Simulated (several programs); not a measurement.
## What each method gives for CsBr (zincblende)

Zincblende CsBr, relaxed with r2SCAN in the unnamed code, was computed with several methods. Space group F-43m (No. 216), cubic; a = 8.184 Å in the conventional setting, 68.51 Å³ an atom. Around Cs lie 4 Br at 3.54 Å; around Br lie 4 Cs at 3.54 Å. The cell comes from a prototype generator: it can be a known phase or a hypothetical one. Spin polarisation is off.

```xyz
2
Lattice="0.0000 4.0918 4.0918 4.0918 0.0000 4.0918 4.0918 4.0918 0.0000" Properties=species:S:1:pos:R:3 pbc="T T T"
Cs    0.0000    0.0000    0.0000
Br    2.0459    2.0459    2.0459
```

Gaps and times are for a single point on this cell; volume and bulk modulus come from each method's own relaxation or energy curve at fixed shape. Times are rough, from shared hosts (Arm Neoverse V2; Intel Xeon Platinum 8259CL CPU @ 2.50GHz), and each method has its own mesh and cell size. PM6 (MOPAC), PM7 (MOPAC), GFN2-xTB (tblite) treat a cluster of cells at its zone centre, which samples few k points: where these miss a band edge, the gap comes out too large for that reason alone. Gaps from k meshes are read at a limited set of points (mesh, symmetry points, PBE's band edges), so each method's own least gap may be somewhat smaller. Force fields have no electrons; where one was fitted to this phase, its volume and modulus reflect the fit. xTB and the PM methods were fitted mostly to molecules, and can miss a solid's gap by electronvolts. Minimal bases can be far off for gaps. Times of the plane-wave ladder aren't listed, since it ran on unlike processors and cards. GLLB-SC's gap includes the derivative discontinuity. G0W0 is at finite bands, cutoff and mesh. d marks a direct gap, i an indirect one (no mark: not told apart), a dash a value that wasn't computed or didn't pass its checks.

```
                              method              kind  gap (eV)  own volume (Å³/atom)  bulk modulus (GPa)  atoms computed  processor time
                 ffield.eim (LAMMPS)       force field         –                     –                   –               2               –
                         PM7 (MOPAC)    semi-empirical     10.23                 64.30                  24         cluster               –
                         PM6 (MOPAC)    semi-empirical     10.10                     –                   –         cluster               –
                   GFN2-xTB (tblite)     tight binding      5.09                     –                   –         cluster               –
light PBE (260 eV and a coarse mesh)  light plane-wave    3.97 i                     –                   –               2           1.2 s
                                 PBE         semilocal    3.97 i                 68.72                   7               2               –
                              r2SCAN         semilocal    4.56 i                 68.51                   7               2               –
                      PBE/SZV (CP2K)       small basis    2.38 i                 73.41                   8               2               –
                      GLLB-SC (GPAW)   model potential      9.10                     –                   –               2               –
              PBE/single zeta (GPAW)       small basis    3.87 i                     –                   –               2               –
                     PBE/DZVP (CP2K)       small basis    4.08 i                 69.22                   8               2               –
  G0W0@PBE (210 eV screening cutoff)         many-body      6.72                     –                   –               2               –
```

Against r2SCAN (4.56 eV) and with closed or daggered gaps left aside, the nearest gap at the points sampled is that of PBE/DZVP (CP2K) (-0.48 eV) and the farthest that of PM7 (MOPAC) (+5.67 eV). r2SCAN is only a yardstick of convenience: semilocal gaps usually lie below measured ones, which GLLB-SC and hybrids aim to mend.

Volumes against r2SCAN's: PM7 (MOPAC) -6.1 %, PBE +0.3 %, PBE/SZV (CP2K) +7.2 %, PBE/DZVP (CP2K) +1.0 %.

Runs without a result: GFN1-xTB (tblite) (single point), ffield.eim (LAMMPS) (relaxation).

Spin-orbit coupling is left out.
